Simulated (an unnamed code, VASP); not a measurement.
## Ga31P32 (V_Ga) in two plane-wave programs

One calculation is typed for both programs; each brings its own data sets. How far apart do they land? The cell is taken from a series of runs on this material, whose earlier steps may have relaxed, scaled, displaced or heated it; both programs get it as it stands.

Program: the unnamed code. Level of theory: plane waves, with VASP 6.6.1 beside it; PBE. Results are calculated unless marked as measured.

## Step 1: Starting point

The cell holds 63 atoms: 31 Ga and 32 P. Cell: a = 11.012 Å, b = 11.012 Å, c = 11.012 Å, α = 90.0°, β = 90.0°, γ = 90.0°. It derives from GaP (GaP (F-43m)). Nearest the centre at fractional (0.500, 0.500, 0.500): P35 at 2.15 Å, P53 at 2.28 Å, P56 at 2.39 Å, P46 at 2.40 Å, Ga18 at 3.80 Å, Ga8 at 3.81 Å, Ga22 at 3.82 Å, Ga24 at 3.83 Å. The cell carries charge −1.

## Step 2: unnamed code: single point, PBE, pair 1

The unnamed code runs on its default PAW (the set named soft_2) files.

With cell and atoms fixed, the geometry can't cause a difference; cores, projectors, grids and the points listed under the comparison can.

input.yaml reads:

```yaml
crystal:
  lattice:
    - [11.01196805, 0.0, 0.0]
    - [0.0, 0.0, -11.01196805]
    - [0.0, 11.01196805, 0.0]
  atoms:
    - { symbol: Ga, position: [-0.00015297321, -0.00074438478, -0.00037888968] }
    - { symbol: Ga, position: [-0.00029467421, 0.24852250659, 0.24938685332] }
    - { symbol: Ga, position: [0.24964836792, -0.00044618948, 0.24925775695] }
    - { symbol: Ga, position: [0.24990061103, 0.24855352491, -0.00052505531] }
    - { symbol: P, position: [0.125358441, 0.12473676484, 0.37443802505] }
    - { symbol: P, position: [0.12434037899, 0.37338839092, 0.12399704282] }
    - { symbol: P, position: [0.37493043197, 0.12504561978, 0.12535447503] }
    - { symbol: P, position: [0.38593204782, 0.38968594685, 0.38659250634] }
    - { symbol: Ga, position: [0.00034968227, 0.00032179072, 0.49921025633] }
    - { symbol: Ga, position: [0.00043127493, 0.24962439053, 0.74894923907] }
    - { symbol: Ga, position: [0.25190041961, 0.00069830783, 0.7478072814] }
    - { symbol: Ga, position: [0.25544340215, 0.25569198967, 0.49095389302] }
    - { symbol: P, position: [0.12531339083, 0.12398605412, 0.87397399322] }
    - { symbol: P, position: [0.12606130114, 0.37350495149, 0.62305142758] }
    - { symbol: P, position: [0.37519289526, 0.12754187251, 0.62271465083] }
    - { symbol: P, position: [0.37561106524, 0.37413927392, 0.87457459505] }
    - { symbol: Ga, position: [0.00035307688, 0.49793215732, 0.00022790701] }
    - { symbol: Ga, position: [0.00019567467, 0.74871782977, 0.25055629005] }
    - { symbol: Ga, position: [0.25359241047, 0.48973345733, 0.25363805855] }
    - { symbol: Ga, position: [0.25113976768, 0.74850702248, 7.568148e-05] }
    - { symbol: P, position: [0.12588951329, 0.62282914163, 0.37321875299] }
    - { symbol: P, position: [0.12493600698, 0.87411414732, 0.12451860597] }
    - { symbol: P, position: [0.37362637615, 0.62264734985, 0.12601538979] }
    - { symbol: P, position: [0.37501827624, 0.87461619473, 0.37472035495] }
    - { symbol: Ga, position: [0.00039814607, 0.50013887906, 0.50003775206] }
    - { symbol: Ga, position: [0.00063255783, 0.74930532058, 0.74941917048] }
    - { symbol: Ga, position: [0.25156478385, 0.49791323134, 0.74760313717] }
    - { symbol: Ga, position: [0.25148819901, 0.74658946529, 0.49819373269] }
    - { symbol: P, position: [0.12573312031, 0.62480205939, 0.87468192654] }
    - { symbol: P, position: [0.12618728968, 0.87466359102, 0.62463426173] }
    - { symbol: P, position: [0.37549021921, 0.62606728746, 0.62636066044] }
    - { symbol: P, position: [0.37536213693, 0.8751738011, 0.8747263749] }
    - { symbol: Ga, position: [0.4994971025, 0.00029453408, 0.00019156996] }
    - { symbol: Ga, position: [0.49147282542, 0.25615335433, 0.25593967657] }
    - { symbol: Ga, position: [0.74789745379, 0.00071085382, 0.25151258533] }
    - { symbol: Ga, position: [0.74883301106, 0.24975773248, 0.00034098589] }
    - { symbol: P, position: [0.62301339025, 0.12756161646, 0.37510937937] }
    - { symbol: P, position: [0.62318826016, 0.373803196, 0.12621197806] }
    - { symbol: P, position: [0.8740252834, 0.12402088149, 0.12492618565] }
    - { symbol: P, position: [0.87500843766, 0.37406372853, 0.3752510511] }
    - { symbol: Ga, position: [0.5002201569, 0.0006717396, 0.50004058114] }
    - { symbol: Ga, position: [0.50240044813, 0.25446909908, 0.74479059688] }
    - { symbol: Ga, position: [0.74974456406, 0.00014409329, 0.7496547297] }
    - { symbol: Ga, position: [0.74562523327, 0.25420747949, 0.50234832578] }
    - { symbol: P, position: [0.62470197757, 0.12575666115, 0.87402599378] }
    - { symbol: P, position: [0.62205067145, 0.38412173424, 0.62127173332] }
    - { symbol: P, position: [0.8743612436, 0.12554135614, 0.62471020319] }
    - { symbol: P, position: [0.87616214642, 0.37393049602, 0.87611623584] }
    - { symbol: Ga, position: [0.50021407214, 0.50012657986, 0.00023933584] }
    - { symbol: Ga, position: [0.49873348044, 0.74598473467, 0.25198710267] }
    - { symbol: Ga, position: [0.74779697966, 0.49833851786, 0.25185266482] }
    - { symbol: Ga, position: [0.74946616796, 0.74921635781, 0.0003490077] }
    - { symbol: P, position: [0.62642796526, 0.62542354249, 0.37670242638] }
    - { symbol: P, position: [0.62468720182, 0.87438890902, 0.12611023269] }
    - { symbol: P, position: [0.87472996322, 0.62481254073, 0.12547646343] }
    - { symbol: P, position: [0.87508431499, 0.87550717294, 0.37490598032] }
    - { symbol: Ga, position: [0.50101974908, 0.74798040163, 0.74910943291] }
    - { symbol: Ga, position: [0.74932863837, 0.49530006439, 0.74878871089] }
    - { symbol: Ga, position: [0.74981804383, 0.74816205772, 0.5001194533] }
    - { symbol: P, position: [0.62639249745, 0.62429199338, 0.87509702559] }
    - { symbol: P, position: [0.62553160811, 0.87494231198, 0.62508085456] }
    - { symbol: P, position: [0.87555193965, 0.62453308097, 0.62617022353] }
    - { symbol: P, position: [0.87507285315, 0.87472188449, 0.87496161237] }
  host:
    repeats: [2, 2, 2]
    atoms:
      - { symbol: Ga, position: [0.0, 0.0, 0.0] }
      - { symbol: Ga, position: [0.0, 0.5, 0.5] }
      # ... 6 more atoms of the perfect host
total_charge: -1
basis:
  ecutwfc: 420
  xc_grid: 2
hamiltonian:
  xc: pbe
kpoints:
  mp_grid: { grid: [1, 1, 1] }
magnetization:
  spin_polarized: true
  initial_magnetization: 2
  spin_locking: { lock_magnetization: hard }
scf:
  occupations: { method: fermi_dirac, width: 0.01 }
  max_iter: 60
output:
  forces: true
  charged_corrections:
    epsilon: 10.63
    static_epsilon: 12.86
    defect_position: [0.5, 0.5, 0.5]
checkpoint:
  read: "../qm1_M2.relax_smeared.run"
  write: "../ccm1.qm1_M2.l1.4.run"
  compress: false
  write_wavefunctions: false
  write_every: 100000
```

On the command line:

```sh
$ dft run input.yaml --threads 8 --pin off --max-ram 14131MiB --backend cpu --events-out ev --progress --plain --runs-dir out
```

Numbers of over 12 decimals in the logs are rounded to 6 here.

Log:

```text
Warning: checkpoint.read: the run can stay near the saved state's solution: 63 site(s) moved relative to the saved geometry (max |Δs| = 3.262e-3 fractional); the SCF starts from the saved state under `checkpoint.density_extrapolation: transplant`, in force with no word given; its orbitals are not used off its sites. A run without `checkpoint.read` takes nothing of the state. A lower free energy from it at the same positions (and U, V and field ramp, if any), with starting moments typed, shows a solution that this start missed, and an equal or higher one rules none out (checkpoint.read, Limitations, in the input reference)
Engine: dft, aarch64-unknown-linux-gnu
Pseudopotentials: kind: paw
Pseudopotential: Ga, paw, valence charge 13, recommended cutoff 420 eV (normal), Ga.paw
Pseudopotential: P, paw, valence charge 5, recommended cutoff 420 eV (normal), P.paw
Functional definition: PBE
  parameter kappa = 0.804
  parameter beta = 0.066725
  exchange = pbe_x(kappa = kappa, mu = beta*pi^2/3)
  correlation = pbe_c(beta = beta)
Crystal: 63 atoms, lattice volume = 1335.349 Å³
Basis set: ecut = 420 eV, 26001 PW (Γ), exchange–correlation on 150×150×150 points (8 copies of the dense FFT grid, shifted against one another)
Bands: 346, of which v1, the nominal top of the filled ones, is band 282 counted from 1 (281 counted from 0)
Symmetry: 1 space group operations
Space group: P1 (ITA 1), of the structure as read, at distance tolerance 1.1e-4 Å
Magnetic group: BNS 1.1 (UNI 1), of the structure as read, at distance tolerance 1.1e-4 Å
k-points: 1
Non-local potential: Ga, projectors of the file, l = 0: 2, l = 1: 2, l = 2: 3, l = 3: 1
Non-local potential: P, projectors of the file, l = 0: 2, l = 1: 2, l = 2: 2
PAW form: soft (Blöchl's): semilocal exchange-correlation on the pseudo side does not see the compensation charge
PAW one-centre angular grid: Ga, 590 points (default); XC on 64 Gauss nodes
PAW one-centre angular grid: P, 110 points (default); XC on 64 Gauss nodes
Initial density: read from a saved state, or passed on in memory by an earlier SCF of this step, an earlier step, the calling program or the single point that the run made first, carried with its atoms to this geometry
Starting moments: Σ|m| = 2 μB on 63 of 63 sites; this step starts from the density that it was given
Initial wavefunctions: pseudopotential atomic-orbital guess
Functional: x = pbe(κ = 0.804, μ = 0.219515), c = pbe(β = 0.066725)
iter 1 solved again at ethr=4.95e-6 eV; its pass at ethr=3.10e-3 eV (dr2=2.79e-2 eV) is discarded
SCF iter   1: F=—  HF=-141467.476055 eV  |F-HF|=—  |Δ(HF+E_count)|=         —  Δρ=1.10e-3 (↑8.44e-4 ↓1.10e-3)  dr2=2.55e-2  dr2_m=2.20e-3  M=2.000 μB ∫|m|=2.174 μB  β_m=0.30  ethr=4.95e-6  ⟨swp⟩=6.0  Hψ=4759  notcnv=0
preconditioner: auto → Resta (q_TF=auto, 2.363 Å⁻¹)  ε∞=4.1  [insulator: Δε(μ)=0.130 eV  Ē_g=13.755 eV  σ=0.010 eV  W_gap=1.00  n_scr=304 (ndim 8)  ℏωp=24.1 eV  f_vac=0.013  D(μ)=0.31/eV (n_scr^D=0)  ε∞_Penn≈4.1]
spin=Collinear: Resta preconditioning applied to the charge; magnetization (m = ρ↑ − ρ↓) channel mixes plain (no charge-response kernel on spin).
SCF iter   2: F=—  HF=-141467.475868 eV  |F-HF|=—  |Δ(HF+E_count)|=   1.87e-4  Δρ=7.66e-4 (↑6.14e-4 ↓7.66e-4)  dr2=1.08e-2  dr2_m=1.09e-3  M=2.000 μB ∫|m|=2.174 μB  β_m=0.60  ethr=4.52e-6  ⟨swp⟩=1.5  Hψ=728  notcnv=0
SCF iter   3: F=—  HF=-141467.477195 eV  |F-HF|=—  |Δ(HF+E_count)|=   1.33e-3  Δρ=2.76e-4 (↑1.33e-4 ↓2.76e-4)  dr2=3.28e-3  dr2_m=2.34e-4  M=2.000 μB ∫|m|=2.178 μB  β_m=0.55  ethr=1.91e-6  ⟨swp⟩=3.5  Hψ=1040  notcnv=0
SCF iter   4: F=—  HF=-141467.477157 eV  |F-HF|=—  |Δ(HF+E_count)|=   3.86e-5  Δρ=6.33e-5 (↑4.20e-5 ↓6.33e-5)  dr2=9.05e-5  dr2_m=1.84e-5  M=2.000 μB ∫|m|=2.178 μB  β_m=0.68  ethr=5.81e-7  ⟨swp⟩=2.5  Hψ=906  notcnv=0
SCF iter   5: F=—  HF=-141467.476467 eV  |F-HF|=—  |Δ(HF+E_count)|=   6.90e-4  Δρ=3.01e-5 (↑2.07e-5 ↓3.01e-5)  dr2=3.41e-5  dr2_m=3.92e-6  M=2.000 μB ∫|m|=2.178 μB  β_m=0.75  ethr=1.60e-8  ⟨swp⟩=3.0  Hψ=1080  notcnv=0
SCF iter   6: F=—  HF=-141467.476477 eV  |F-HF|=—  |Δ(HF+E_count)|=   1.05e-5  Δρ=6.96e-6 (↑5.92e-6 ↓6.96e-6)  dr2=2.60e-6  dr2_m=2.44e-7  M=2.000 μB ∫|m|=2.179 μB  β_m=0.83  ethr=6.05e-9  ⟨swp⟩=2.0  Hψ=1063  notcnv=0
SCF iter   7: F=—  HF=-141467.476479 eV  |F-HF|=—  |Δ(HF+E_count)|=   1.22e-6  Δρ=2.01e-6 (↑2.01e-6 ↓1.94e-6)  dr2=2.96e-7  dr2_m=6.33e-9  M=2.000 μB ∫|m|=2.179 μB  β_m=0.80  ethr=4.61e-10  ⟨swp⟩=3.0  Hψ=1398  notcnv=0
SCF iter   8: F=-141467.476479 eV  HF=-141467.476479 eV  |F-HF|=3.77e-8  |Δ(HF+E_count)|=   4.76e-8  Δρ=9.14e-7 (↑8.90e-7 ↓9.14e-7)  dr2=4.00e-8  dr2_m=5.50e-10  M=2.000 μB ∫|m|=2.179 μB  ethr=1.77e-11  ⟨swp⟩=8.5  Hψ=2942  notcnv=0
SCF 1 converged in 8 iterations: F = -141467.476479 eV  dr2 = 4.00e-8
[...]
atom  33  Ga     0.04813403    -0.00636032     0.00567455
  atom  34  Ga     0.03892237     0.00494838    -0.01253779
  atom  35  Ga    -0.00162640     0.00059729     0.00750895
  atom  36  Ga    -0.01505929    -0.00240577    -0.01217233
  atom  37  P      0.00669437    -0.01802817     0.01667589
  atom  38  P     -0.00132135    -0.01695977     0.02862345
  atom  39  P      0.00211965    -0.00387243     0.01251181
  atom  40  P      0.02243863    -0.01296780     0.02622601
  atom  41  Ga     0.00186660     0.00120690     0.00961687
  atom  42  Ga     0.09799383    -0.00837134    -0.03511435
  atom  43  Ga     0.00554557     0.00659575    -0.02083956
  atom  44  Ga    -0.01698845     0.08265205    -0.03543968
  atom  45  P     -0.03522960     0.00375217     0.01760661
  atom  46  P     -0.05845218    -0.04598476     0.11707122
  atom  47  P      0.00623700    -0.03522991     0.01883456
  atom  48  P      0.00269493     0.00109459     0.02903841
  atom  49  Ga     0.00331776    -0.00666364    -0.00228971
  atom  50  Ga     0.15823107     0.04931085     0.00895392
  atom  51  Ga    -0.03371338     0.04935633    -0.17607529
  atom  52  Ga     0.01260023     0.02509886    -0.02172703
  atom  53  P     -0.04195111    -0.06425503     0.06629782
  atom  54  P     -0.05068572    -0.03260344    -0.00842173
  atom  55  P      0.02342572    -0.03154466     0.08286378
  atom  56  P      0.03191122     0.02205281    -0.01468330
  atom  57  Ga    -0.11560709    -0.02730133     0.00952783
  atom  58  Ga    -0.01073758    -0.00480467    -0.04237949
  atom  59  Ga    -0.03153181    -0.07733884     0.00745464
  atom  60  P      0.00702819    -0.00368486     0.02754369
  atom  61  P      0.00399262    -0.00725818     0.00402635
  atom  62  P     -0.00761706    -0.00062548     0.02386607
  atom  63  P     -0.01191691    -0.01460361     0.02189837
  max |Σ_I F_I| component: 1.65e-5 eV/Å
--- Charged-cell corrections in eV (Makov–Payne, q = -1.000 e, ε = 10.630 of the electrons, 12.860 with the ions) ---
  F (periodic)     = -141467.476479  (uncorrected; the corrections below are reported, never added to it)
  E_corr1          = +0.174513  (monopole, q²α_M/2εL)
  F Makov-Payne    = n/a  (the rows are of the electrons' constant alone; dft place-levels tells what screens the charge)
  no potential alignment in this run, which stands beside a crystal: run the host's input off dft write-host-input, and read the two finished runs by dft place-levels (neither reads a slab, a wire or a sheet, whose cell leaves a vacuum)
--- Band table (eV) ---
  k-point 0 ↑: bands = [... 278 lower, 6.1231, 6.1714, 6.6718, 6.6897, 6.7378, 8.0898, 8.0935, 8.1078, ... 60 higher]
  k-point 0 ↓: bands = [... 278 lower, 6.2948, 6.3213, 6.8225, 6.9628, 7.0028, 8.1052, 8.1155, 8.1238, ... 60 higher]
```

Elapsed: 37 s, on 8 threads of Arm Neoverse N1, shared host; peak memory 2.7 GiB.

## Step 3: VASP: single point, PBE, pair 1

The same cell, functional, mesh and smearing now go to VASP, with its own data sets.

Lines of VASP's logs that name or quote its potential files are left out.

INCAR reads:

```
SYSTEM = Ga31P32
PREC = Accurate
ENCUT = 400
EDIFF = 1E-06
NELM = 200
ISMEAR = -1
SIGMA = 0.01
LREAL = Auto
ALGO = Normal
GGA = PE
NELECT = 564
NBANDS = 328
ISPIN = 2
MAGMOM = 0 0 0 0 0 0 0 0 0 0 0 0 -0 -0 0 0 0 0 0 0 -0 0 -0 0 -0 0 0 -0 0 0 0 0.01 0.01 0.01 0.03 0.01 0.01 0.01 0.01 0.01 0.01 0.01 0 0.04 0.04 0.23 0.03 0.01 0.01 0.01 0.01 0.03 0.14 0.03 0.02 0.22 0.04 0.04 0.03 0 0 0 0.02
LORBIT = 11
LWAVE = .FALSE.
LCHARG = .FALSE.
ISIF = 2
NUPDOWN = 2
LASPH = .TRUE.
GGA_COMPAT = .FALSE.
NCORE = 2
```

POSCAR reads:

```
Ga31P32
1.0
   11.0119680541      0.0000000000      0.0000000000
    0.0000000000      0.0000000000    -11.0119680541
    0.0000000000     11.0119680541      0.0000000000
Ga P
31 32
Direct
    0.9998470268      0.9992556152      0.9996211103
    0.9997053258      0.2485225066      0.2493868533
    0.2496483679      0.9995538105      0.2492577569
    0.2499006110      0.2485535249      0.9994749447
    0.0003496823      0.0003217907      0.4992102563
    0.0004312749      0.2496243905      0.7489492391
    0.2519004196      0.0006983078      0.7478072814
    0.2554434021      0.2556919897      0.4909538930
    0.0003530769      0.4979321573      0.0002279070
    0.0001956747      0.7487178298      0.2505562900
    0.2535924105      0.4897334573      0.2536380586
    0.2511397677      0.7485070225      0.0000756815
    0.0003981461      0.5001388791      0.5000377521
    0.0006325578      0.7493053206      0.7494191705
    0.2515647838      0.4979132313      0.7476031372
    0.2514881990      0.7465894653      0.4981937327
    0.4994971025      0.0002945341      0.0001915700
    0.4914728254      0.2561533543      0.2559396766
    0.7478974538      0.0007108538      0.2515125853
    0.7488330111      0.2497577325      0.0003409859
    0.5002201569      0.0006717396      0.5000405811
    0.5024004481      0.2544690991      0.7447905969
    0.7497445641      0.0001440933      0.7496547297
    0.7456252333      0.2542074795      0.5023483258
    0.5002140721      0.5001265799      0.0002393358
    0.4987334804      0.7459847347      0.2519871027
    0.7477969797      0.4983385179      0.2518526648
    0.7494661680      0.7492163578      0.0003490077
    0.5010197491      0.7479804016      0.7491094329
    0.7493286384      0.4953000644      0.7487887109
    0.7498180438      0.7481620577      0.5001194533
    0.1253584410      0.1247367648      0.3744380251
    0.1243403790      0.3733883909      0.1239970428
    0.3749304320      0.1250456198      0.1253544750
    0.3859320478      0.3896859469      0.3865925063
    0.1253133908      0.1239860541      0.8739739932
    0.1260613011      0.3735049515      0.6230514276
    0.3751928953      0.1275418725      0.6227146508
    0.3756110652      0.3741392739      0.8745745951
    0.1258895133      0.6228291416      0.3732187530
    0.1249360070      0.8741141473      0.1245186060
    0.3736263762      0.6226473498      0.1260153898
    0.3750182762      0.8746161947      0.3747203549
    0.1257331203      0.6248020594      0.8746819265
    0.1261872897      0.8746635910      0.6246342617
    0.3754902192      0.6260672875      0.6263606604
    0.3753621369      0.8751738011      0.8747263749
    0.6230133903      0.1275616165      0.3751093794
    0.6231882602      0.3738031960      0.1262119781
    0.8740252834      0.1240208815      0.1249261856
    0.8750084377      0.3740637285      0.3752510511
    0.6247019776      0.1257566611      0.8740259938
    0.6220506714      0.3841217342      0.6212717333
    0.8743612436      0.1255413561      0.6247102032
    0.8761621464      0.3739304960      0.8761162358
    0.6264279653      0.6254235425      0.3767024264
    0.6246872018      0.8743889090      0.1261102327
    0.8747299632      0.6248125407      0.1254764634
    0.8750843150      0.8755071729      0.3749059803
    0.6263924974      0.6242919934      0.8750970256
    0.6255316081      0.8749423120      0.6250808546
    0.8755519396      0.6245330810      0.6261702235
    0.8750728532      0.8747218845      0.8749616124
```

KPOINTS reads:

```
Automatic mesh
0
Gamma
1 1 1
0 0 0
```

The projector-augmented-wave data sets are Ga_d and P (PBE family, release 64).

On the command line:

```sh
$ mpirun -np 8 vasp_gam
```

Log:

```text
[banner, memory and clock lines left out]
running    8 mpi-ranks, on    1 nodes
[...]
LDA part: xc-table for (Slater+PW92), standard interpolation
 POSCAR, INCAR and KPOINTS ok, starting setup
[...]
entering main loop
       N       E                     dE             d eps       ncg     rms          rms(c)
DAV:   1     0.916468211907E+04    0.91647E+04   -0.19719E+05  1400   0.252E+03
DAV:   2     0.215893545973E+04   -0.70057E+04   -0.67838E+04  1320   0.714E+02
DAV:   3     0.201986716984E+02   -0.21387E+04   -0.20179E+04  1664   0.247E+02
DAV:   4    -0.266328631687E+03   -0.28653E+03   -0.27673E+03  1616   0.877E+01
DAV:   5    -0.284263011233E+03   -0.17934E+02   -0.17788E+02  1944   0.241E+01BRMIX: very serious problems
 the old and the new charge density differ
 old charge density:   563.00000 new  564.00002
    0.242E+01
DAV:   6    -0.276747153457E+03    0.75159E+01   -0.21757E+01  1840   0.171E+01    0.142E+01
DAV:   7    -0.276060967727E+03    0.68619E+00   -0.11568E+01  1504   0.743E+00    0.510E+00
DAV:   8    -0.276039247827E+03    0.21720E-01   -0.15776E+00  1456   0.871E+00    0.268E+00
DAV:   9    -0.276089597308E+03   -0.50349E-01   -0.63109E-01  1600   0.223E+00    0.878E-01
[...]
DAV:  17    -0.276094600681E+03   -0.12551E-04   -0.61438E-05  1472   0.542E-02    0.656E-03
DAV:  18    -0.276094603971E+03   -0.32898E-05   -0.31861E-05  1672   0.225E-02    0.354E-03
DAV:  19    -0.276094604168E+03   -0.19735E-06   -0.60319E-06  1040   0.145E-02
   1 F= -.27609460E+03 E0= -.27609454E+03  d E =-.126906E-03  mag=     2.0000
```

From OUTCAR (step 3):

```text
  FREE ENERGIE OF THE ION-ELECTRON SYSTEM (eV)
  ---------------------------------------------------
  free  energy   TOTEN  =      -276.0946041685 eV

  energy  without entropy=     -276.0944772621  energy(sigma->0) =     -276.09454072

 magnetization (x)
# of ion       s       p       d       tot
------------------------------------------
    1       -0.001   0.000   0.001   0.001
    2       -0.001   0.001   0.001   0.001
    3       -0.001   0.000   0.001   0.001
    4       -0.001   0.001   0.001   0.001
    5       -0.002   0.007   0.004   0.008
    6       -0.001   0.000   0.001   0.001
    7       -0.001   0.000   0.002   0.001
    8       -0.000   0.005   0.002   0.006
    9       -0.002   0.005   0.003   0.006
   10       -0.001  -0.000   0.002   0.000
   11       -0.001   0.000   0.002   0.001
   12       -0.001  -0.000   0.002   0.000
   13       -0.000  -0.001   0.001  -0.000
[...]
--------------------------------------------------
tot          0.027   0.971   0.080   1.078

[... 1 further part left out ...]
```

The run ends at a pressure of 0.84 GPa, with forces up to 0.20 eV/Å.

(Continued in part 2 of 2.)

[Lines on the potential files, build, host, timing and source positions are cut from VASP's logs without a mark.]

[Logs are printed without paths, hosts, clocks, repeated set-up lines and the standing remarks that a program may print on its own settings, such as how far it seeks lower states.]

[Hosts, paths, dates, database ids (printed as entryN), source tags and the programs' standing remarks are cut or masked in the printed files.]

[VASP runs that did not converge can be left out without a line of their own.]
